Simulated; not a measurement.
**Na2B: convergence with smearing width**

Input of the first run (smearing width 0.3 eV); the others differ in this setting and in those tied to it:

input.yaml

```yaml
crystal:
  lattice:
    - [4.07811569, 0.0, 0.0]
    - [0.0, 4.07811569, 0.0]
    - [0.0, 0.0, 2.68648432]
  atoms:
    - { symbol: Na, position: [-0.001881, 0.503243, 0.50443] }
    - { symbol: Na, position: [0.504611, -0.01429, 0.509289] }
    - { symbol: B, position: [-0.005816, 0.000485, 0.000929] }
hamiltonian:
  xc: pbe
  pseudopotentials: { kind: nc }
kpoints:
  mp_grid: { grid: [5, 5, 7] }
scf:
  occupations: { method: fermi_dirac, width: 0.3 }
output:
  forces: true
  stress: true
  eigenvalues: true
```

Potentials or basis: NC.

Launch:

```bash
$ dft run input.yaml --threads 2 --pin off --max-ram 5632MiB --backend cpu --events-out ev --progress --plain --runs-dir out
```

The cell isn't the ideal one: atoms moved at random, drawn with an rms of 0.05 Å.

The cell was built by a generator and needn't be a form met in nature.

Hardware: 2 threads of Arm Neoverse V2 (shared host).

The values tried are 0.3 eV, 0.2 eV, 0.15 eV, 0.1 eV, 0.05 eV, 0.025 eV, 0.01 eV, 0.005 eV, loosest first. From which on does the pressure stay within 0.1 GPa of the tightest run that finished?

From 0.1 eV on.

```
smearing width  energy less the tightest run, at zero smearing (meV/atom)  pressure (GPa)  largest force (eV/Å)  SCF cycles  CPU time (s)  peak memory (GiB)
        0.3 eV                                                      -2.93           19.91                 0.389           8            19               0.48
        0.2 eV                                                      -2.12           19.69                 0.390           8            19               0.48
       0.15 eV                                                      -1.58           19.60                 0.390           8            18               0.47
        0.1 eV                                                      -0.79           19.54                 0.391           8            18               0.47
       0.05 eV                                                      -0.23           19.49                 0.391           8            18               0.47
      0.025 eV                                                      -0.16           19.47                 0.392           8            18               0.47
       0.01 eV                                                      -0.04           19.47                 0.392           7            18               0.47
      0.005 eV                                                       0.00           19.47                 0.392           7            18               0.47
```

Against the tightest run, the energy stays within 1 meV/atom from 0.1 eV on; the largest force stays within 0.005 eV/Å from 0.3 eV on. Narrower smearing needs a denser k mesh, so at a fixed mesh the narrowest width isn't the most accurate. The tightest run that finished is the yardstick and may itself not be fully converged.
